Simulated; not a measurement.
Set up this calculation, as the native input.

| Item | Value |
| --- | --- |
| Task | single point |
| Functional | PBE |
| Potentials or basis | built-in PAW |
| Cutoff | 420 eV (not typed: the program's choice for these potentials) |
| k mesh | 9 × 9 × 9 |
| Occupations | fermi-dirac, width 0.05 eV |
| Spin | no spin polarisation |

PtRh:

```xyz
2
Lattice="0.0000 2.5833 2.5833 2.5317 0.0000 2.5833 2.5317 2.5833 0.0000" Properties=species:S:1:pos:R:3 pbc="T T T"
Rh    2.5317    2.5833    2.5833
Pt    0.0000    0.0000    0.0000
```

The cell was built by a generator and needn't be a form met in nature.

The cell isn't the ideal one: strained by -2 %.

These files were run (other wordings do the same):

input.yaml

```yaml
crystal:
  lattice:
    - [0.0, 2.58333, 2.58333]
    - [2.5316634, 0.0, 2.58333]
    - [2.5316634, 2.58333, 0.0]
  atoms:
    - { symbol: Rh, position: [0.5, 0.5, 0.5] }
    - { symbol: Pt, position: [0.0, 0.0, 0.0] }
hamiltonian:
  xc: pbe
  pseudopotentials: { kind: paw }
kpoints:
  mp_grid: { grid: [9, 9, 9] }
scf:
  occupations: { method: fermi_dirac, width: 0.05 }
output:
  forces: true
  stress: true
  eigenvalues: true
```

Potentials or basis: built-in PAW.

The run is started by

```bash
$ dft run input.yaml --threads 2 --pin off --max-ram 5632MiB --backend cpu --events-out ev --progress --plain --runs-dir out
```

Results of the run:

```json
{"Pressure": "4.3 GPa", "Band gap on the k mesh": "none (metal or under the smearing width)"}
```

It took 1.4 s on 2 threads of Arm Neoverse V1 (shared host), peak memory 0.34 GiB.
